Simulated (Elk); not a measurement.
One input, then a changed one: Ru (hcp type)

First run: DFT, PBE, all-electron APW+lo, Dirac cores, scalar-relativistic bands (Elk 11.2.3 with local patches).

Command: `OMP_NUM_THREADS=2 elk` It took 3.5 min on 2 threads of Arm Neoverse V1, on a shared host, peak memory 0.24 GiB.

```
tasks
  0

xctype
  20

rgkmax
  7.0

gmaxvr
  12.0

lmaxapw
  8

lmaxo
  6

lmaxi
  3

nrmtscf
  1.5

nempty
  5

epspot
  1e-06

epsengy
  1e-05

maxscl
  120

lradstp
  4

swidth
  0.003

sppath
  './'

avec
  -7.64613323999 4.41449708436 8.25782389917
  7.64613323999 -4.41449708436 8.25782389917
  2.54871108000 4.41449708436 -8.25782389917

atoms
  1
  'Ru.in'
  8
  0.958333333000 0.291666667000 0.000000000000   0.000 0.000 0.000
  0.458333333000 0.791666667000 0.000000000000   0.000 0.000 0.000
  0.458333333000 0.291666667000 0.500000000000   0.000 0.000 0.000
  0.958333333000 0.791666667000 0.500000000000   0.000 0.000 0.000
  0.541666667000 0.208333333000 0.000000000000   0.000 0.000 0.000
  0.041666667000 0.708333333000 0.000000000000   0.000 0.000 0.000
  0.041666667000 0.208333333000 0.500000000000   0.000 0.000 0.000
  0.541666667000 0.708333333000 0.500000000000   0.000 0.000 0.000

ngridk
  9 9 9
```

The cell is held at a set volume and isn't relaxed, so it needn't be at zero pressure.

It converges in 19 loops, with a charge error of 0.0051 e.

A second input differs as follows:

```diff
# blocks are written on one line here
-maxscl: 120
+maxscl: 2
```

Question: What is wrong with it, and what does the program do?

Answer: The change was made to test too few loops. The run stops unconverged after 2 iterations. The log ends:
```
   atom 7                    :    42.17274904     ( -0.9095630844E-06)
   atom 8                    :    42.17274904     ( -0.9095630844E-06)
 total in muffin-tins        :    337.3819923
 total calculated charge     :    351.9956517
 total charge                :    352.0000000
 error                       :   0.4348316525E-02
┌──────────────────────────────┐
│ Self-consistent loop stopped │
└──────────────────────────────┘
Wrote STATE.OUT
```
